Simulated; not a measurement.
A run that asked for the observables at the nuclei.

```yaml
crystal:
  lattice:
    - [6.98, 0.0, 0.0]
    - [0.0, 6.98, 0.0]
    - [0.0, 0.0, 24.2]
  atoms:
    - { symbol: Sb, position: [0.2325475809, -0.009889431, 0.000889438] }
    - { symbol: Sb, position: [1.009889431, 0.2325475809, 0.250889438] }
    - { symbol: Sb, position: [0.7674524191, 1.009889431, 0.500889438] }
    - { symbol: Sb, position: [-0.009889431, 0.7674524191, 0.750889438] }
    - { symbol: I, position: [0.7559703014, 0.8502928324, 0.1223802409] }
    - { symbol: I, position: [0.1497071676, 0.7559703014, 0.3723802409] }
    - { symbol: I, position: [0.2440296986, 0.1497071676, 0.6223802409] }
    - { symbol: I, position: [0.8502928324, 0.2440296986, 0.8723802409] }
    - { symbol: Cl, position: [0.2642623565, 0.7427534448, 0.0670370006] }
    - { symbol: Cl, position: [0.2572465552, 0.2642623565, 0.3170370006] }
    - { symbol: Cl, position: [0.7357376435, 0.2572465552, 0.5670370006] }
    - { symbol: Cl, position: [0.7427534448, 0.7357376435, 0.8170370006] }
    - { symbol: Cl, position: [0.392021248, 0.2202889373, 0.056814336] }
    - { symbol: Cl, position: [0.7797110627, 0.392021248, 0.306814336] }
    - { symbol: Cl, position: [0.607978752, 0.7797110627, 0.556814336] }
    - { symbol: Cl, position: [0.2202889373, 0.607978752, 0.806814336] }
    - { symbol: Cl, position: [0.0906973233, 0.5147076933, 0.2022340136] }
    - { symbol: Cl, position: [0.4852923067, 0.0906973233, 0.4522340136] }
    - { symbol: Cl, position: [0.9093026767, 0.4852923067, 0.7022340136] }
    - { symbol: Cl, position: [0.5147076933, 0.9093026767, 0.9522340136] }
    - { symbol: Cl, position: [0.1996141038, 0.0420672472, 0.1911823555] }
    - { symbol: Cl, position: [0.9579327528, 0.1996141038, 0.4411823555] }
    - { symbol: Cl, position: [0.8003858962, 0.9579327528, 0.6911823555] }
    - { symbol: Cl, position: [0.0420672472, 0.8003858962, 0.9411823555] }
    - { symbol: Cl, position: [0.7757994432, 0.5819624128, 0.0626225872] }
    - { symbol: Cl, position: [0.4180375872, 0.7757994432, 0.3126225872] }
    - { symbol: Cl, position: [0.2242005568, 0.4180375872, 0.5626225872] }
    - { symbol: Cl, position: [0.5819624128, 0.2242005568, 0.8126225872] }
    - { symbol: Cl, position: [0.7257011743, 0.1753995445, 0.1864359957] }
    - { symbol: Cl, position: [0.8246004555, 0.7257011743, 0.4364359957] }
    - { symbol: Cl, position: [0.2742988257, 0.8246004555, 0.6864359957] }
    - { symbol: Cl, position: [0.1753995445, 0.2742988257, 0.9364359957] }
    - { symbol: Cl, position: [0.9241574504, 0.0999191004, 0.0452140144] }
    - { symbol: Cl, position: [0.9000808996, 0.9241574504, 0.2952140144] }
    - { symbol: Cl, position: [0.0758425496, 0.9000808996, 0.5452140144] }
    - { symbol: Cl, position: [0.0999191004, 0.0758425496, 0.7952140144] }
    - { symbol: Cl, position: [0.5770889635, 0.6815692765, 0.1896900182] }
    - { symbol: Cl, position: [0.3184307235, 0.5770889635, 0.4396900182] }
    - { symbol: Cl, position: [0.4229110365, 0.3184307235, 0.6896900182] }
    - { symbol: Cl, position: [0.6815692765, 0.4229110365, 0.9396900182] }
kpoints:
  mp_grid: { grid: [4, 4, 2] }
scf:
  occupations: { method: fermi_dirac, width: 0.02 }
hamiltonian:
  xc: r2scan
  pseudopotentials: { kind: paw }
output:
  forces: true
  stress: true
  populations: true
  efg:
    quadrupole_moments_barn: { Sb: -0.543, I: -0.68822, Cl: -0.08112 }
    contact_densities: true
```

```sh
dft run input.yaml --threads 1 --pin off --max-ram 3072MiB --backend cpu --events-out ev --progress --plain --runs-dir out
```

Q: How does the run end?

A: It stops for lack of memory under the cap. The program says:

```
memory limit exceeded: the `scf loop` phase needs 3.40 GiB against the run's memory maximum of 3.00 GiB; largest carriers: wavefunctions 1.16 GiB, ion tables 0.74 GiB, eigensolver slots 0.43 GiB, unmodelled-tail allowance 0.28 GiB, density mixer 0.21 GiB …
```

Run time: the run behind this (40 atoms in its input) lasted 3.5 s of wall time on one thread of Intel Xeon 6975P-C (Granite Rapids). The host was shared with other jobs. The program was a development build.
